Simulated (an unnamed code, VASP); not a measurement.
**One calculation of TiTe, two programs**

```xyz
2
Lattice="0.0000 3.0501 3.0501 3.0501 0.0000 3.0501 3.0501 3.0501 0.0000" Properties=species:S:1:pos:R:3 pbc="T T T"
Ti    3.0501    3.0501    3.0501
Te    0.0000    0.0000    0.0000
```

Alike in both runs: task single point; functional PBE; k mesh 5 × 5 × 5; occupations gaussian, width 0.05 eV; collinear spin; Hubbard terms Ti d U = 8.0 eV, J = 0.5 eV.

|  | VASP | unnamed code |
| --- | --- | --- |
| version | VASP 6.6.1 | unnamed code |
| potentials or method | VASP PAW PBE potentials, release 64 (Ti_sv, Te) | scalar-relativistic, plane waves, PAW |
| plane-wave cutoff (eV) | 520 | 420 |
| valence electrons in the cell | 18 | 28 |

The unnamed code gave:

* gap on the k mesh at the Fermi level (eV): none
* pressure (GPa): 2.5
* net moment per atom (μB): 1.02
* size of the moment on the site where the two differ most (μB): 2.12

Q: Which values does VASP return?

A: gap on the k mesh at the Fermi level (eV): none; pressure (GPa): -1.4; net moment per atom (μB): 1.00; size of the moment on the site where the two differ most (μB): 1.72.

Site moments also hang on the region over which each program counts them. The programs project onto different local orbitals, so the same U acts differently. A gap of «none» marks a metal or a gap that the smearing closes. The two sets of potentials don't hold the same shells in valence. The unnamed code warned: «filled_band_counts_differ_across_k_points».

Caveats: the U is typed as a test and isn't derived for this compound. Spin-orbit coupling is left out, which matters for the levels of Te. The state reached can hang on the start; a lower one may exist.

Run times:

- unnamed code: 1.1 s of wall time on 2 threads of an AMD EPYC 9R45 (Zen 5), started by `dft run input.yaml --threads 2 --pin off --max-ram 3072MiB --backend cpu --events-out ev --progress --plain --runs-dir out`.

Each run was timed once on a shared host, so it is rough. A time includes anything else that the run computed. The unnamed code was a development build. These times show the scale of the cost.
